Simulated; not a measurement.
A relaxed cell of BeF2 is given with its symmetry left out. The cell was found from a structure generator's guess, not taken from experiment.

Computed with DFT PBE, scalar-relativistic, plane waves, PAW. Cutoff 420 eV, Γ-centred mesh, Gaussian smearing, no spin polarisation.

```
Be F
1.0
     6.94301    0.00000    0.00000
     0.00000    6.94301    0.00000
     0.00000    0.00000    8.54988
Be F
8 16
Direct
  0.78266 0.50000 0.18168
  0.50000 0.78266 0.68168
  0.50000 0.21734 0.68168
  0.78266 0.50000 0.81832
  0.21734 0.50000 0.81832
  0.21734 0.50000 0.18168
  0.50000 0.78266 0.31832
  0.50000 0.21734 0.31832
  0.75908 0.50000 0.00000
  0.00000 0.50000 0.22678
  0.68440 0.68440 0.25000
  0.68440 0.31560 0.25000
  0.50000 0.00000 0.72678
  0.68440 0.68440 0.75000
  0.31560 0.68440 0.75000
  0.50000 0.75908 0.50000
  0.68440 0.31560 0.75000
  0.31560 0.31560 0.75000
  0.50000 0.24092 0.50000
  0.00000 0.50000 0.77322
  0.24092 0.50000 0.00000
  0.31560 0.68440 0.25000
  0.31560 0.31560 0.25000
  0.50000 0.00000 0.27322
```

Energies over the elements count from the elements' standard structures at the same level (F₂ as a molecule), with no fitted energy shifts.

Question: Find its symmetry and describe it.

Answer: P4_2/mmc (No. 131). Conventional cell: a = 6.943 Å, c = 8.550 Å. Around Be lie 4 F at 1.56 Å; F on a site of symmetry m2m is surrounded by 2 Be at 1.56 Å; F on a site of symmetry 2mm is surrounded by 2 Be at 1.56 Å; around F on a site of symmetry 2 lie 2 Be at 1.56 Å.

Question: What is its formation energy per atom?

Answer: −3.249 eV/atom. It lies below the elements, which doesn't yet make it stable against other compounds or structures.

Question: Is it a metal?

Answer: No, the gap on the 4×4×4 mesh is 7.87 eV.

Question: From what recipe could a structure generator have reached it?

Answer: One such recipe: 4-connected net, bridging atoms on its edges (P4_2/mmc, No. 131). Other recipes can lead to the same cell.

The last run used a 4×4×4 mesh for its 24-atom cell and Gaussian smearing of 0.02 eV. Kohn–Sham gaps at this level usually fall short of measured ones. A structure relaxed within its symmetry needn't be a true minimum.

Wall time of the runs with 24 atoms in the input, where recorded: PBE single point, 24 s; PBE cell relaxation (2 runs), 4.5 to 8.1 min each. They ran on one thread of Arm Neoverse V1. Launch command: `dft run input.yaml --threads 1 --pin off --max-ram 2560MiB --backend cpu --events-out ev --progress --plain --runs-dir out`. The times give a sense of scale, and aren't a controlled comparison. The hosts were shared, and the program was a development build.
